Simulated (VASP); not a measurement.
# SrSnO₃ in VASP 6.6.1, single-point calculation

INCAR

```
NELM = 92
LASPH = .TRUE.
PREC = Accurate
ENCUT = 520
NSW = 0
LWAVE = .FALSE.
LREAL = .FALSE.
NBANDS = 29
NELECT = 42.1
GGA = PE
ISIF = 2
EDIFF = 1E-7
SIGMA = 0.02
LCHARG = .FALSE.
ISMEAR = -1
IBRION = -1
```

KPOINTS

```
KPOINTS created by Atomic Simulation Environment
0
Gamma
8 8 8
0 0 0
```

POSCAR

```
Sr Sn O
 1.0000000000000000
     4.0599181135998306   -0.0000000000000000    0.0000000000000000
    -0.0000000000000000    4.0599181135998306    0.0000000000000000
     0.0000000000000000   -0.0000000000000000    4.0599181135998306
 Sr  Sn  O
   1   1   3
Cartesian
  0.0000000000000000  0.0000000000000000 -0.0000000000000000
  2.0299590567999153  2.0299590567999153  2.0299590567999153
  2.0299590567999153  2.0299590567999153  0.0000000000000000
  2.0299590567999153 -0.0000000000000000  2.0299590567999153
  0.0000000000000000  2.0299590567999153  2.0299590567999153
```

The recommended PBE PAW datasets give the neutral cell 42 valence electrons.

Command

```
mpirun -np 1 vasp_std
```

OSZICAR

```
N       E                     dE             d eps       ncg     rms          rms(c)
DAV:   1     0.450858668055E+03    0.45086E+03   -0.21869E+04  2171   0.197E+03
DAV:   2     0.166309585859E+02   -0.43423E+03   -0.41167E+03  2330   0.528E+02
DAV:   3    -0.330798545664E+02   -0.49711E+02   -0.48905E+02  2316   0.154E+02
DAV:   4    -0.351880607307E+02   -0.21082E+01   -0.20983E+01  2825   0.318E+01
DAV:   5    -0.352630044545E+02   -0.74944E-01   -0.74891E-01  2761   0.541E+00    0.166E+01
DAV:   6    -0.303880448234E+02    0.48750E+01   -0.19263E+01  2800   0.533E+01    0.116E+01
DAV:   7    -0.304620494504E+02   -0.74005E-01   -0.16375E+00  2382   0.696E+00    0.746E+00
DAV:   8    -0.304509636977E+02    0.11086E-01   -0.37159E-01  2430   0.474E+00    0.112E+00
DAV:   9    -0.304277066047E+02    0.23257E-01   -0.11228E-01  2971   0.331E+00    0.200E-01
DAV:  10    -0.304287234588E+02   -0.10169E-02   -0.63292E-03  2420   0.512E-01    0.832E-02
DAV:  11    -0.304288987637E+02   -0.17530E-03   -0.25998E-04  2925   0.119E-01    0.286E-02
DAV:  12    -0.304289160361E+02   -0.17272E-04   -0.23892E-05  2887   0.318E-02    0.149E-02
DAV:  13    -0.304289163792E+02   -0.34305E-06   -0.68687E-06  3082   0.298E-02    0.518E-03
DAV:  14    -0.304289155241E+02    0.85507E-06   -0.75779E-07  2742   0.711E-03    0.132E-03
DAV:  15    -0.304289154974E+02    0.26735E-07   -0.88507E-08  1792   0.293E-03
   1 F= -.30428915E+02 E0= -.30428771E+02  d E =-.289829E-03
```

Standard output (part)

```
POSCAR found type information on POSCAR SrSnO
 POSCAR found :  3 types and       5 ions
 LDA part: xc-table for (Slater+PW92), standard interpolation
 POSCAR, INCAR and KPOINTS ok, starting setup
 WAVECAR not read
 entering main loop
 the old and the new charge density differ
    0.166E+01
```

From OUTCAR

```
k-points           NKPTS =     35   k-points in BZ     NKDIM =     35   number of bands    NBANDS=     29

   NELECT =      42.1000    total number of electrons

   dimension x,y,z NGX =    30 NGY =   30 NGZ =   30
   dimension x,y,z NGXF=    60 NGYF=   60 NGZF=   60

  energy-cutoff  :      520.00
  volume of cell :       66.92
      direct lattice vectors                 reciprocal lattice vectors
     4.059918114  0.000000000  0.000000000     0.246310387  0.000000000  0.000000000
     0.000000000  4.059918114  0.000000000     0.000000000  0.246310387  0.000000000
     0.000000000  0.000000000  4.059918114     0.000000000  0.000000000  0.246310387

 k-points in reciprocal lattice and weights: KPOINTS created by Atomic Simulation Env
   0.00000000  0.00000000  0.00000000       0.002
   0.12500000  0.00000000  0.00000000       0.012
   0.25000000  0.00000000  0.00000000       0.012
   0.37500000  0.00000000  0.00000000       0.012
   0.50000000  0.00000000  0.00000000       0.006
   0.12500000  0.12500000  0.00000000       0.023
   0.25000000  0.12500000  0.00000000       0.047
   0.37500000  0.12500000  0.00000000       0.047
   ...

 E-fermi :   7.5341

 k-point     1 :       0.0000    0.0000    0.0000
  band No.  band energies     occupation
      1     -28.6199      2.00000
      2     -15.9248      2.00000
      3     -15.9248      2.00000
      4     -14.9106      2.00000
      5     -14.9106      2.00000
      6     -14.9106      2.00000
      7     -13.5272      2.00000
      8     -10.5919      2.00000
      9     -10.5919      2.00000
     10     -10.5919      2.00000
     11     -10.0619      2.00000
     12     -10.0619      2.00000
     13      -0.3451      2.00000
     14      -0.3451      2.00000
     15      -0.3451      2.00000
     16       3.5187      2.00000
     17       3.5187      2.00000
     18       3.5187      2.00000
     19       3.7662      2.00000
     20       3.7662      2.00000
     21       3.7662      2.00000
     22       6.1027      2.00000
     23       9.7239      0.00000
     24       9.7239      0.00000
     25      10.5399      0.00000
     26      11.7064      0.00000
     27      11.7064      0.00000
     28      11.7064      0.00000
     29      17.9638      0.00000

 k-point     2 :       0.1250    0.0000    0.0000
  band No.  band energies     occupation
      1     -28.6180      2.00000
      2     -15.9241      2.00000
      3     -15.8755      2.00000
      4     -14.9143      2.00000
      5     -14.9143      2.00000
      6     -14.9105      2.00000
      7     -13.4962      2.00000
      8     -10.7063      2.00000
      9     -10.5847      2.00000
     10     -10.5847      2.00000
     11     -10.1295      2.00000
     12     -10.0585      2.00000
     13      -0.3245      2.00000
     14      -0.3245      2.00000
     15      -0.2930      2.00000
     16       3.3837      2.00000
     17       3.4024      2.00000
     18       3.4683      2.00000
     19       3.4683      2.00000
     20       3.7274      2.00000
     21       3.7274      2.00000
     22       6.7035      2.00000
     23       9.9420      0.00000
     24       9.9676      0.00000
     25      10.8490      0.00000
     26      11.7491      0.00000
     27      11.9022      0.00000
     28      11.9022      0.00000
     29      17.6956      0.00000

 ...

  Total        4.5544542      4.5544542      4.5544542     -0.0000000     -0.0000000     -0.0000000
  in kB      109.0423229    109.0423229    109.0423229     -0.0000000     -0.0000000     -0.0000000
  external PRESSURE =     109.0423229 kB  Pullay stress =       0.0000000 kB

 POSITION                                       TOTAL-FORCE (eV/Angst)
 -----------------------------------------------------------------------------------
      0.00000      0.00000      0.00000         0.000000      0.000000      0.000000
      2.02996      2.02996      2.02996         0.000000      0.000000      0.000000
      2.02996      2.02996      0.00000         0.000000      0.000000      0.000000
      2.02996      0.00000      2.02996         0.000000      0.000000      0.000000
      0.00000      2.02996      2.02996         0.000000      0.000000      0.000000
 -----------------------------------------------------------------------------------
    total drift:                                0.000000      0.000000     -0.000000

  FREE ENERGIE OF THE ION-ELECTRON SYSTEM (eV)
  ---------------------------------------------------
  free  energy   TOTEN  =       -30.4289154974 eV

  energy  without entropy=      -30.4286256683  energy(sigma->0) =      -30.42877058
```

It converged. Results: pressure 10.9 GPa.

The cell is charged and sits in a uniform background.

On sound settings PBE gives a gap of 1.44 eV on its mesh and a pressure of 5.9 GPa for the intended cell.

The run took about 57 s on one core of a shared host (Intel Xeon Platinum 8488C) and held 0.21 GiB at most.
